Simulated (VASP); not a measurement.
Crystal: GePd.

```
Ge Pd
1.0
    -1.92661    1.92661    2.63392
     1.92661   -1.92661    2.63392
     1.92661    1.92661   -2.63392
Ge Pd
1 1
Direct
  0.00000 0.00000 0.00000
  0.50000 0.50000 0.00000
```

The cell was built by a generator and needn't be a form met in nature.

| Quantity | Value |
| --- | --- |
| Program | VASP 6.6.1 |
| Task | relaxation of cell and atoms |
| Functional | PBE |
| Potentials or basis | VASP PAW PBE potentials, release 64 (Ge_d, Pd) |
| Cutoff | 520 eV |
| k mesh | 7 × 7 × 7 |
| Occupations | gaussian, width 0.15 eV |
| Spin | no spin polarisation |

At the start: pressure -8.6 GPa; volume 19.55 Å³/atom.

Question: How do energy, volume and symmetry change on relaxing?

Answer: Over 12 steps the energy falls by 52.8 meV/atom and the volume is 17.66 Å³/atom (-9.7 %); space group Fm-3m (No. 225, to 0.05 Å).

The path:
```tsv
step	energy change (eV)	largest force (eV/Å)	pressure (GPa)	volume (Å³)
1	0.0000	0.0000	-8.63	39.11
2	-0.0570	0.0000	6.51	33.44
3	-0.1002	0.0000	-0.67	35.60
4	-0.1002	0.0000	-0.57	35.36
5	-0.0887	0.0000	2.45	34.39
6	-0.0993	0.0000	2.03	35.15
7	-0.1000	0.0000	1.01	35.29
8	-0.1029	0.0000	-1.22	35.82
9	-0.1030	0.0000	-1.05	35.69
10	-0.1057	0.0000	-1.43	35.49
11	-0.0960	0.0000	1.28	34.93
12	-0.1055	0.0000	-0.45	35.33
```

Final structure:
```
CELL_PARAMETERS angstrom
-1.83708 1.83708 2.61684
1.83708 -1.83708 2.61684
1.83708 1.83708 -2.61684
ATOMIC_POSITIONS crystal
Ge 0.00000 0.00000 0.00000
Pd 0.50000 0.50000 0.00000
```

The PBE cell relaxation behind this (2 atoms in its input) took 35 s of wall time on 2 MPI ranks of Intel Xeon Platinum 8488C (Sapphire Rapids). Launch command: `mpirun -np 2 vasp_std > vasp.out`. The host was shared, so the time is rough.
